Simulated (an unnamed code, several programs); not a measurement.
In₄PN₃ as one 8-atom ordering (I-42m) on the zincblende lattice, relaxed with PBE in the unnamed code (plane waves, PAW): space group I-42m (No. 121), tetragonal; conventional cell a = 5.301 Å, c = 10.410 Å, 18.28 Å³ an atom. N has 4 In at 2.23 Å; In has 3 N at 2.19–2.23 Å and 1 P at 2.50 Å; N has 4 In at 2.19 Å; P has 4 In at 2.50 Å. The cell was then scaled with its shape and fractional coordinates held, which makes it stiffer than a relaxed compression. (Calculated; spin-unpolarised; the phase may be known or hypothetical.)

```tsv
V (Å³/atom)	E (meV/atom)
17.184	23.06
17.733	5.42
18.281	0.00
19.378	18.31
```

**Question.** Pass a cubic E = c₀ + c₁u + c₂u² + c₃u³, with u = V − 18.144 Å³, through these points.

**Answer.** c₀ = 0.31, c₁ = -4.723, c₂ = 17.960, c₃ = -1.8756 (meV and Å³).

**Question.** Where is the minimum, and what bulk modulus follows?

**Answer.** dE/du = 0 at u = +0.134, so V₀ = 18.28 Å³. B = V₀ d²E/dV² = 18.28 × (2c₂ + 6c₃u) = 18.28 × 34.407 = 629 meV/Å³, and 1 meV/Å³ is 0.16022 GPa: 101 GPa. A third-order Birch-Murnaghan fit to all five points gives 18.28 Å³ and 100 GPa.

**Question.** Predict the energy and the pressure at the withheld volume, 18.830 Å³.

**Answer.** With u = +0.686: E ≈ 4.92 meV and P = −dE/dV ≈ -2.77 GPa. The run gives 4.83 meV and, from its stress, -2.75 GPa.

Timing: 5 of the runs behind this (PBE single point; inputs of 8 atoms) needed 6.5 to 7.4 s of wall time each (median 7 s), on 2 threads of Arm Neoverse V2. Launch command: `dft run input.yaml --threads 2 --pin off --max-ram 3686MiB --backend cpu --events-out ev --progress --plain --runs-dir out`. The hosts were shared, and the unnamed code was a development build.
